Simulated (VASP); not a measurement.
# TiS2 (P-3m1) in VASP: a series of runs

The runs below take TiS2 through single point, with r2SCAN.

All numbers are computed with VASP 6.6.1; they aren't measurements. Logs are shortened: lines on timing, memory, paths and dates and some standing lists are left out, and cuts for length are marked.

### 1 The cell of the first run

The structure is trigonal, space group P-3m1 (No. 164). The conventional cell has a = 3.534 Å, b = 3.534 Å, c = 5.739 Å, α = 90.00°, β = 90.00°, γ = 120.00°. Ti (site symmetry -3m) has 6 S at 2.45 Å as nearest neighbours. S (site symmetry 3m) is surrounded by 3 Ti at 2.45 Å.

The cell was built by a generator and needn't be a form met in nature.

### 2 Single point, r2SCAN (biaxial_xy strain +3.6%)

File POSCAR:

```
TiS2
1.0
    3.5340653435      0.0000000000      0.0000000000
   -1.7670326717      3.0605903661      0.0000000000
    0.0000000000      0.0000000000      5.7387203108
Ti S
1 2
Direct
    0.0000000000      0.0000000000      0.0000000000
    0.3333333333      0.6666666667      0.2366340461
    0.6666666667      0.3333333333      0.7633659539
```

File INCAR.step1:

```
SYSTEM = TiS2
PREC = Accurate
ENCUT = 520
ISMEAR = -1
SIGMA = 0.02
LREAL = .FALSE.
LASPH = .TRUE.
NELM = 100
NBANDS = 19
GGA = PE
ALGO = Normal
EDIFF = 1E-4
LWAVE = .TRUE.
LCHARG = .FALSE.
```

File INCAR.step2:

```
SYSTEM = TiS2
PREC = Accurate
ENCUT = 520
EDIFF = 1E-6
ISMEAR = -1
SIGMA = 0.02
LREAL = .FALSE.
LASPH = .TRUE.
NELM = 100
ALGO = Normal
ISIF = 2
LWAVE = .FALSE.
LCHARG = .FALSE.
METAGGA = R2SCAN
LMIXTAU = .TRUE.
NBANDS = 19
ISTART = 1
```

File KPOINTS:

```
Automatic mesh
0
G
  12 12 4
  0 0 0
```

Potentials or basis: VASP PAW PBE potentials, release 64 (Ti_sv, S).

The run is started by

```bash
$ cat potpaw_PBE.64/Ti_sv/POTCAR potpaw_PBE.64/S/POTCAR > POTCAR
$ cp INCAR.step1 INCAR
$ mpirun -np 1 vasp_std > vasp.out
$ cp INCAR.step2 INCAR
$ mpirun -np 1 vasp_std > vasp.out
```

OUTCAR:

```text
SYSTEM = TiS2
   PREC = Accurate
   ENCUT = 520
   EDIFF = 1E-6
   ISMEAR = -1
   LREAL = .FALSE.
   LASPH = .TRUE.
   NELM = 100
   ISIF = 2
   METAGGA = R2SCAN
   ISTART = 1

 ion  position               nearest neighbor table
   1  0.000  0.000  0.000-   2 2.45   3 2.45   2 2.45   3 2.45   3 2.45   2 2.45
   2  0.333  0.667  0.237-   1 2.45   1 2.45   1 2.45
   3  0.667  0.333  0.763-   1 2.45   1 2.45   1 2.45

  LATTYP: Found a hexagonal cell.
 ALAT       =     3.5340653435
 C/A-ratio  =     1.6238297125

  Lattice vectors:

 A1 = (   3.5340653435,   0.0000000000,   0.0000000000)
 A2 = (  -1.7670326717,   3.0605903661,   0.0000000000)
 A3 = (   0.0000000000,   0.0000000000,   5.7387203108)

Analysis of symmetry for initial positions (statically):
=====================================================================
 Subroutine PRICEL returns:
 Original cell was already a primitive cell.

 Routine SETGRP: Setting up the symmetry group for a
 hexagonal supercell.

 Subroutine GETGRP returns: Found 12 space group operations
 (whereof 12 operations were pure point group operations)
 out of a pool of 24 trial point group operations.

The static configuration has the point symmetry D_3d.

Analysis of symmetry for dynamics (positions and initial velocities):
=====================================================================
 Subroutine PRICEL returns:
 Original cell was already a primitive cell.

 Routine SETGRP: Setting up the symmetry group for a
 hexagonal supercell.

 Subroutine GETGRP returns: Found 12 space group operations
 (whereof 12 operations were pure point group operations)
 out of a pool of 24 trial point group operations.

The dynamic configuration has the point symmetry D_3d.

 Subroutine INISYM returns: Found 12 space group operations
 (whereof 12 operations are pure point group operations),
 and found     1 'primitive' translations

----------------------------------------------------------------------------------------

                                     Primitive cell

  volume of cell :      62.0719

  direct lattice vectors                    reciprocal lattice vectors
     3.534065344  0.000000000  0.000000000     0.282960246  0.163367174  0.000000000
    -1.767032672  3.060590366  0.000000000     0.000000000  0.326734349  0.000000000
     0.000000000  0.000000000  5.738720311     0.000000000  0.000000000  0.174254877

  length of vectors
     3.534065344  3.534065343  5.738720311     0.326734349  0.326734349  0.174254877

  position of ions in fractional coordinates (direct lattice)
     0.000000000  0.000000000  0.000000000
     0.333333333  0.666666667  0.236634046
     0.666666667  0.333333333  0.763365954

  ion indices of the primitive-cell ions
   primitive index   ion index
                 1           1
                 2           2
                 3           3

----------------------------------------------------------------------------------------

 KPOINTS: Automatic mesh

Automatic generation of k-mesh.
 Grid dimensions read from file:
 generate k-points for:   12   12    4

 Generating k-lattice:

  Cartesian coordinates                     Fractional coordinates (reciprocal lattice)
     0.023580021  0.013613931  0.000000000     0.083333333  0.000000000  0.000000000
     0.000000000  0.027227862  0.000000000     0.000000000  0.083333333  0.000000000
     0.000000000  0.000000000  0.043563719     0.000000000  0.000000000  0.250000000

  Length of vectors
     0.027227862  0.027227862  0.043563719

  Shift w.r.t. Gamma in fractional coordinates (k-lattice)
     0.000000000  0.000000000  0.000000000

 Subroutine IBZKPT returns following result:
 ===========================================

 Found     69 irreducible k-points:

 Following reciprocal coordinates:
            Coordinates               Weight
  0.000000  0.000000  0.000000      1.000000
  0.083333  0.000000  0.000000      6.000000
  0.166667  0.000000  0.000000      6.000000
  0.250000  0.000000  0.000000      6.000000
  0.333333  0.000000  0.000000      6.000000
  0.416667 -0.000000  0.000000      6.000000
[... 16 lines left out ...]
  0.166667  0.000000  0.250000      6.000000
  0.000000  0.166667  0.250000      6.000000
 [... further k-points ...]
   k-points           NKPTS =     69   k-points in BZ     NKDIM =     69   number of bands    NBANDS=     19
   number of dos      NEDOS =    301   number of ions     NIONS =      3
   total plane-waves  NPLWV =  37632
   dimension x,y,z NGX =    28 NGY =   28 NGZ =   48
   dimension x,y,z NGXF=    56 NGYF=   56 NGZF=   96
   ions per type =               1   2
   NGX,Y,Z   is equivalent  to a cutoff of  13.17, 13.17, 13.91 a.u.
   NGXF,Y,Z  is equivalent  to a cutoff of  26.34, 26.34, 27.81 a.u.
 SYSTEM =  TiS2
   PREC   = accura    normal or accurate (medium, high low for compatibility)
   ISTART =      1    job   : 0-new  1-cont  2-samecut
   ICHARG =      0    charge: 1-file 2-atom 10-const
   ISPIN  =      1    spin polarized calculation?
   LNONCOLLINEAR =      F non collinear calculations
   LSORBIT =      F    spin-orbit coupling
   LASPH  =      T    aspherical Exc in radial PAW
   ENCUT  =  520.0 eV  38.22 Ry    6.18 a.u.   6.57  6.57 10.67*2*pi/ulx,y,z
   NELM   =    100;   NELMIN=  2; NELMDL=  0     # of ELM steps
   EDIFF  = 0.1E-05   stopping-criterion for ELM
   LREAL  =      F    real-space projection
   EDIFFG = 0.1E-04   stopping-criterion for IOM
   NSW    =      0    number of steps for IOM
   IBRION =     -1    ionic relax: 0-MD 1-quasi-New 2-CG
   NFREE  =      0    steps in history (QN), initial steepest desc. (CG)
   ISIF   =      2    stress and relaxation
   ISYM   =      2    0-nonsym 1-usesym 2-fastsym
   POTIM  = 0.5000    time-step for ionic-motion
   TEBEG  =    0.0;   TEEND  =   0.0 temperature during run
   PSTRESS=    0.0 pullay stress
   NELECT =      24.0000    total number of electrons
   NUPDOWN=      -1.0000    fix difference up-down
   EMIN   =  10.00;   EMAX   =-10.00  energy-range for DOS
   EFERMI =   0.00;   METHOD = LEGACY
   ISMEAR =    -1;   SIGMA  =   0.02  broadening in eV -4-tet -1-fermi 0-gaus
   EFERMI_NEDOS =   21; number of points for ismear=-14 and -15
   IALGO  =     38    algorithm
   IMIX   =      4    mixing-type and parameters
     AMIX     =   0.40;   BMIX     =  1.00
     AMIX_MAG =   1.60;   BMIX_MAG =  1.00
  volume/ion in A,a.u.               =      20.69       139.63
  Fermi-wavevector in a.u.,A,eV,Ry     =   1.192652  2.253785 19.353173  1.422418
  Thomas-Fermi vector in A             =   2.328685
   LORBIT       =      0    0 simple, 1 ext, 2 COOP (PROOUT), +10 PAW based schemes
   METAGGA = R2SCAN    functional components
   LHFCALC =     F    Hartree Fock is set to
   AEXX    =    0.0000 exact exchange contribution
   IVDW    =     0    specifies the selected vdW correction
   LEPSILON=     F    determine dielectric tensor
   LRPA    =     F    only Hartree local field effects (RPA)
 non-spin polarized calculation
  energy-cutoff  :      520.00
  volume of cell :       62.07
 maximum number of plane-waves:      1703
 NGX is ok and might be reduce to    28
   NGX = 13   NGY = 13   NGZ = 21

 number of electron      23.9999999 magnetization

 Free energy of the ion-electron system (eV)
  ---------------------------------------------------
  ext. energy  EPLUGINS =         0.00000000
  ---------------------------------------------------
  free energy    TOTEN  =       -33.42693246 eV

  energy without entropy =      -33.42693180  energy(sigma->0) =      -33.42693213

 E-fermi :   4.6098     XC(G=0): -10.2050

 val. band max:        4.4171228606   @ k =   0.0833   0.0000   0.0000
 cond. band min:       4.7886083117   @ k =   0.5000   0.0000   0.5000
 fundamental gap:      0.3714854511
 Fermi energy:         4.6097979070

 k-point     1 :       0.0000    0.0000    0.0000
  band No.  band energies     occupation
      1     -55.8227      2.00000
      2     -30.9888      2.00000
      3     -30.9459      2.00000
      4     -30.9459      2.00000
      5      -9.6472      2.00000
      6      -7.9490      2.00000
[... 11 lines left out ...]
     18      10.8120      0.00000
     19      11.5741      0.00000

 k-point     2 :       0.0833    0.0000    0.0000
  band No.  band energies     occupation
      1     -55.8222      2.00000
      2     -30.9877      2.00000
      3     -30.9521      2.00000
      4     -30.9473      2.00000
      5      -9.5726      2.00000
      6      -7.9419      2.00000
[... 11 lines left out ...]
     18      11.2626      0.00000
     19      11.9003      0.00000

 k-point     3 :       0.1667    0.0000    0.0000
  band No.  band energies     occupation
      1     -55.8208      2.00000
      2     -30.9845      2.00000
      3     -30.9688      2.00000
      4     -30.9511      2.00000
      5      -9.3590      2.00000
      6      -7.9245      2.00000
[... 11 lines left out ...]
     18      12.0178      0.00000
     19      12.6767      0.00000

 k-point     4 :       0.2500    0.0000    0.0000
  band No.  band energies     occupation
      1     -55.8189      2.00000
      2     -30.9920      2.00000
      3     -30.9797      2.00000
      4     -30.9564      2.00000
      5      -9.0383      2.00000
      6      -7.9072      2.00000
[... 11 lines left out ...]
     18      12.1418      0.00000
     19      13.1877      0.00000

 k-point     5 :       0.3333    0.0000    0.0000
  band No.  band energies     occupation
      1     -55.8170      2.00000
      2     -31.0147      2.00000
      3     -30.9753      2.00000
      4     -30.9616      2.00000
      5      -8.6668      2.00000
      6      -7.9071      2.00000
[... 11 lines left out ...]
     18      11.9133      0.00000
     19      12.7907      0.00000

 k-point     6 :       0.4167   -0.0000    0.0000
  band No.  band energies     occupation
      1     -55.8157      2.00000
      2     -31.0313      2.00000
      3     -30.9720      2.00000
      4     -30.9654      2.00000
      5      -8.3227      2.00000
      6      -7.9506      2.00000
[... 11 lines left out ...]
     18      11.8031      0.00000
     19      12.1891      0.00000

 k-point     7 :       0.5000    0.0000    0.0000
  band No.  band energies     occupation
      1     -55.8152      2.00000
      2     -31.0374      2.00000
      3     -30.9708      2.00000
      4     -30.9668      2.00000
      5      -8.0866      2.00000
      6      -8.0689      2.00000
[... 11 lines left out ...]
     18      11.7670      0.00000
     19      11.9951      0.00000

 k-point     8 :       0.0833    0.0833    0.0000
  band No.  band energies     occupation
      1     -55.8212      2.00000
      2     -30.9855      2.00000
      3     -30.9632      2.00000
      4     -30.9503      2.00000
      5      -9.4285      2.00000
      6      -7.9296      2.00000
[... 256 lines left out ...]
 k-point    20 :       0.0000    0.0000    0.2500
  band No.  band energies     occupation
      1     -55.8227      2.00000
      2     -30.9889      2.00000
      3     -30.9459      2.00000
      4     -30.9459      2.00000
      5      -9.5354      2.00000
      6      -8.1462      2.00000
[... 11 lines left out ...]
     18      10.9857      0.00000
     19      12.2873      0.00000

 k-point    21 :       0.0833    0.0000    0.2500
  band No.  band energies     occupation
      1     -55.8222      2.00000
      2     -30.9877      2.00000
      3     -30.9521      2.00000
      4     -30.9473      2.00000
      5      -9.4619      2.00000
      6      -8.1321      2.00000
[... 11 lines left out ...]
     18      11.4278      0.00000
     19      12.5432      0.00000

 k-point    22 :       0.0000    0.0833    0.2500
  band No.  band energies     occupation
      1     -55.8222      2.00000
      2     -30.9877      2.00000
      3     -30.9521      2.00000
      4     -30.9473      2.00000
      5      -9.4627      2.00000
      6      -8.1306      2.00000
[... 11 lines left out ...]
     18      11.3820      0.00000
     19      12.6087      0.00000

 k-point    23 :       0.1667    0.0000    0.2500
  band No.  band energies     occupation
      1     -55.8208      2.00000
      2     -30.9845      2.00000
      3     -30.9688      2.00000
      4     -30.9511      2.00000
      5      -9.2502      2.00000
      6      -8.0976      2.00000
[... 11 lines left out ...]
     18      12.3512      0.00000
     19      12.7827      0.00000

 k-point    24 :       0.0000    0.1667    0.2500
  band No.  band energies     occupation
      1     -55.8208      2.00000
      2     -30.9845      2.00000
      3     -30.9688      2.00000
      4     -30.9511      2.00000
      5      -9.2573      2.00000
      6      -8.0856      2.00000
[... 11 lines left out ...]
     18      11.9818      0.00000
     19      13.1986      0.00000

 [... further k-points ...]

------------------------ aborting loop because EDIFF is reached ----------------------------------------

  FORCE on cell =-STRESS in cart. coord.  units (eV):
  Direction    XX          YY          ZZ          XY          YZ          ZX
  --------------------------------------------------------------------------------------
  -------------------------------------------------------------------------------------
  Total       -1.9125380     -1.9125380      0.1449731     -0.0000000      0.0000000      0.0000000
  in kB      -49.3657585    -49.3657585      3.7419958     -0.0000000      0.0000000      0.0000000
  external PRESSURE =     -31.6631737 kB  Pullay stress =       0.0000000 kB

 VOLUME and BASIS-vectors are now :
 -----------------------------------------------------------------------------
  energy-cutoff  :      520.00
  volume of cell :       62.07
      direct lattice vectors                 reciprocal lattice vectors
     3.534065344  0.000000000  0.000000000     0.282960246  0.163367174  0.000000000
    -1.767032672  3.060590366  0.000000000     0.000000000  0.326734349  0.000000000
     0.000000000  0.000000000  5.738720311     0.000000000  0.000000000  0.174254877

 POSITION                                       TOTAL-FORCE (eV/Angst)
 -----------------------------------------------------------------------------------
      0.00000      0.00000      0.00000         0.000000      0.000000      0.000000
     -0.00000      2.04039      1.35798         0.000000     -0.000000     -0.026208
      1.76703      1.02020      4.38074        -0.000000     -0.000000      0.026208
 -----------------------------------------------------------------------------------
    total drift:                               -0.000000     -0.000000     -0.000000

  FREE ENERGIE OF THE ION-ELECTRON SYSTEM (eV)
  ---------------------------------------------------
  free  energy   TOTEN  =       -33.4269324625 eV

  energy  without entropy=      -33.4269318026  energy(sigma->0) =      -33.42693213
```

Run time: 2.4 min. Hardware: 1 thread of Intel Xeon 6975P-C (Granite Rapids), shared host; peak memory 0.24 GiB.

What came out:

* Free energy: -33.4269 eV
* Pressure: -3.2 GPa
* Largest force: 0.026 eV/Å
* Band gap on the k mesh: 0.37 eV, indirect (least direct gap 0.58 eV)

Forces on the atoms (eV/Å):
```
Ti   0.000  0.000  0.000
S    0.000  0.000 -0.026
S    0.000  0.000  0.026
```

Levels at points of the mesh, in eV from the valence-band top:
```tsv
k point	band 10	band 11	band 12	band 13	band 14	band 15
(0.00, 0.00, 0.00)	-0.21	-0.21	-0.01	0.57	0.57	1.33
(0.50, 0.00, 0.00)	-2.73	-2.40	-1.86	0.54	1.48	1.78
(0.00, 0.00, 0.50)	-2.01	-0.33	-0.33	0.56	0.56	1.74
(0.50, 0.00, 0.50)	-2.61	-1.62	-1.25	0.37	1.47	1.76
```

Caveat: the PAW data sets were made with another functional, which shifts forces and pressure a little. A k mesh can miss the band edges.

### 3 Single point, r2SCAN (uniaxial_x strain +2.7%)

File POSCAR:

```
TiS2
1.0
    3.5013235685      0.0000000000      0.0000000000
   -1.7506617842      2.9536675990      0.0000000000
    0.0000000000      0.0000000000      5.7387203108
Ti S
1 2
Direct
    0.0000000000      0.0000000000      0.0000000000
    0.3345910196      0.6691820392      0.2419251145
    0.6654089804      0.3308179608      0.7580748855
```

File INCAR.step1:

```
SYSTEM = TiS2
PREC = Accurate ; ENCUT = 520
ISMEAR = -1 ; SIGMA = 0.02
LREAL = .False. ; LASPH = .True.
NELM = 100 ; NBANDS = 19
GGA = PE ; ALGO = Normal
EDIFF = 1E-4 ; LWAVE = .True.
LCHARG = .False.
```

File INCAR.step2:

```
SYSTEM = TiS2
PREC = Accurate ; ENCUT = 520
EDIFF = 1E-6 ; ISMEAR = -1
SIGMA = 0.02 ; LREAL = .False.
LASPH = .True. ; NELM = 100
ALGO = Normal ; ISIF = 2
LWAVE = .False. ; LCHARG = .True.
METAGGA = R2SCAN ; LMIXTAU = .True.
LELF = .True. ; LVHAR = .True.
NBANDS = 19 ; ISTART = 1
```

File KPOINTS:

```
regular mesh
0
Gamma
  12 12 4
  0 0 0
```

Potentials or basis: VASP PAW PBE potentials, release 64 (Ti_sv, S).

The run is started by

```bash
$ cat potpaw_PBE.64/Ti_sv/POTCAR potpaw_PBE.64/S/POTCAR > POTCAR
$ cp INCAR.step1 INCAR
$ mpirun -np 1 vasp_std > vasp.out
$ cp INCAR.step2 INCAR
$ mpirun -np 1 vasp_std > vasp.out
```

Wall time 5.1 min (1 thread of Intel Xeon 6975P-C (Granite Rapids), shared host); peak memory 0.31 GiB.

It converged, with:

```
Free energy            : -33.4713 eV
Pressure               : -0.6 GPa
Largest force          : 0.026 eV/Å
Band gap on the k mesh : 0.22 eV, indirect (least direct gap 0.55 eV)
```

Forces on the atoms (eV/Å):
```
Ti   0.000  0.000  0.000
S    0.000  0.004 -0.026
S    0.000 -0.004  0.026
```

Stress tensor (GPa, compression positive):
```
-2.84  0.00  0.00
 0.00  0.23  0.10
 0.00  0.10  0.81
```

Levels at points of the mesh, in eV from the valence-band top:
```
           k point  band 10  band 11  band 12  band 13  band 14  band 15
(0.00, 0.00, 0.00)    -0.17    -0.10     0.00     0.55     0.66     1.24
(0.50, 0.00, 0.00)    -2.81    -2.65    -1.69     0.46     1.59     2.00
(0.00, 0.50, 0.00)    -2.95    -2.51    -1.94     0.45     1.64     2.04
(0.00, 0.00, 0.50)    -2.29    -0.31    -0.15     0.53     0.65     1.75
(0.50, 0.00, 0.50)    -2.82    -1.42    -1.37     0.22     1.58     1.98
(0.00, 0.50, 0.50)    -2.84    -1.67    -1.32     0.27     1.63     2.00
```

Caveat: the PAW data sets were made with another functional, which shifts forces and pressure a little. A k mesh can miss the band edges.
